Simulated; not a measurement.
## S started on a Mg site in rocksalt MgS, 64 atoms, charge 0

All numbers come from an electronic-structure code (PAW, plane waves, no spin–orbit coupling) at the single k point (¼, ¼, ¼) without its symmetry partners. The atoms were relaxed with PBEsol in a fixed cell; other functionals are single points on those atoms unless said otherwise. The valence top and gap of the host come from its small cell on a dense mesh, with the band extrema sought between the mesh points, lined up by the mean potential, PBEsol gap 2.73 eV, HSE06 gap 3.83 eV.

Cell: a = 10.364 Å, b = 10.364 Å, c = 10.364 Å, α = 90.00°, β = 90.00°, γ = 90.00°.

Nearest atoms after relaxation, from the placed atom (for vacancies from the middle of the vacant sites): S at 2.14 Å, S at 2.14 Å, S at 2.78 Å, S at 2.78 Å, S at 2.87 Å, S at 2.90 Å, Mg at 3.39 Å, Mg at 3.47 Å.

Chemical potentials μ are those of reference phases of the elements at zero temperature by the same functional (the usual solids, diamond for C, grey Sn, and the molecules H2, N2, O2, F2, Cl2, Br2 and S8).

| functional | E(defect) − E(host) − Σ nμ + q·E_VBM (eV) | monopole (eV) | alignment (eV) | formation energy at E_F = VBM (eV) | moment (μB) | wall time, shared host |
| --- | --- | --- | --- | --- | --- | --- |
| PBEsol | 5.44 | 0.00 | 0.00 | 5.44 | 0 (no spin) | 12 s on NVIDIA GB200 (relaxation) |
| HSE06 | 6.16 | 0.00 | 0.00 | 6.16 | 0 (no spin) | 13 s on NVIDIA GB200 |

HSE06 one-electron levels near the gap (the ten most localised at most), from the host's valence top:

| level (eV) | spin | filling | atoms sharing it | element of the atom with most weight |
| --- | --- | --- | --- | --- |
| -0.15 | both | 2.00 | 37.9 | spread |
| -0.13 | both | 2.00 | 35.5 | spread |
| 1.07 | both | 2.00 | 4.9 | S |
| 3.38 | both | 0.00 | 7.3 | S |
| 3.88 | both | 0.00 | 6.3 | S |

All elements are taken at their own reference at once; growth conditions shift these energies, within the limits that competing phases set.

One k point and a cell of this size can leave errors of several tenths of an eV in such numbers.
